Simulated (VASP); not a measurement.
# Mg: self-consistent run

Mg, P6/mmm (no. 191), 1 atom in the cell. PBE; PAW potentials Mg (PBE set).

What the run is for: stress.

## Input

INCAR:
```
  GGA = PE
  ISMEAR = 1
  SIGMA = 0.05
  LWAVE = F
  LCHARG = F
  ISIF = 2
  PREC = Accurate
  LASPH = T
  LREAL = F
  ALGO = Normal
  EDIFF = 1E-8
  NELM = 120
  GGA_COMPAT = F
  ENCUT = 600
  NBANDS = 19
```

KPOINTS:
```
Automatic mesh
0
Gamma
  20 20 17
  0 0 0
```

POSCAR:
```
Mg
1.0
    3.0502998005      0.0000000000      0.0000000000
   -1.5251499003      2.6416371164      0.0000000000
    0.0000000000      0.0000000000      3.0905101335
Mg
1
Direct
    0.0000000000      0.0000000000      0.0000000000
```

Commands:
```
cat potpaw_PBE.64/Mg/POTCAR > POTCAR
mpirun -np 1 vasp_std > vasp.out
```

## Result

- Pressure (GPa): 0.86
- Gap on the mesh (eV): 0.000
- Fermi level (eV): 2.193

VASP 6.6.1 took 192 s on 1 core (AMD EPYC 7R43 (Zen 3)), a shared host.
